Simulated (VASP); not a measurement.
Set up this calculation in VASP 6.6.1, as the native input.

```yaml
Task: single point
Functional: LDA
Potentials_or_basis: VASP PAW LDA potentials, release 64 (Ti_sv, Te)
Cutoff: 520 eV
k_mesh: 5 × 5 × 5
Occupations: gaussian, width 0.05 eV
Spin: collinear spin, antiferromagnetic start
Starting_moments: "[1.0, -1.0, 0.0, 0.0] μB"
Hubbard_terms: Ti d U = 7 eV
Supercell_matrix: "[1, 0, 0, 0, 1, 0, 0, 0, 2]"
Further_INCAR_settings: ALGO = Normal; EDIFF = 1e-07
```

The structure of TiTe lies in POSCAR:

```
TiTe
1.0
    0.0000000000      3.3105989600      3.3105989600
    3.3105989600      0.0000000000      3.3105989600
    6.6211979200      6.6211979200      0.0000000000
Ti Te
2 2
Direct
    0.0000000000      0.0000000000      0.0000000000
    0.0000000000      0.0000000000      0.5000000000
    0.2500000000      0.2500000000      0.1250000000
    0.2500000000      0.2500000000      0.6250000000
```

The cell comes from a database or a generator and needn't be the stable form of this composition.

One way to write it, as run:

INCAR

```
SYSTEM = TiTe
PREC = Accurate
ENCUT = 520
EDIFF = 1E-7
ISMEAR = 0
SIGMA = 0.05
LREAL = .False.
LASPH = .True.
NELM = 80
ALGO = Normal
ISIF = 2
LWAVE = .False.
LCHARG = .False.
ISPIN = 2
MAGMOM = 1 -1 0 0
LORBIT = 11
LMAXMIX = 4
LDAU = .True.
LDAUTYPE = 2
LDAUL = 2 -1
LDAUU = 7 0
LDAUJ = 0 0
LDAUPRINT = 1
```

KPOINTS

```
Automatic mesh
0
Gamma
  5 5 5
  0 0 0
```

Potentials or basis: VASP PAW LDA potentials, release 64 (Ti_sv, Te).

Run with:

```console
$ cat potpaw_LDA.64/Ti_sv/POTCAR potpaw_LDA.64/Te/POTCAR > POTCAR
$ mpirun -np 1 vasp_std > vasp.out
```

Results of the run:

```json
{"Pressure": "0.1 GPa", "Band gap on the k mesh": "2.31 eV", "Net moment": "0.00 μB per cell", "Site moments": "Ti +1.73, -1.73; Te -0.01, +0.01 μB", "Valence electrons inside the program's atomic spheres": "Ti 10.11; Te 3.53"}
```

Caveat: spin-orbit coupling is left out, which moves the levels of the heavy elements; an odd mesh through Γ misses points on the zone boundary, where band edges often lie; the U is typed as a test and isn't derived for this compound.

It took 6.5 min on 1 thread of Intel(R) Xeon(R) Platinum 8375C CPU @ 2.90GHz (Ice Lake) (shared host), peak memory 0.3 GiB.
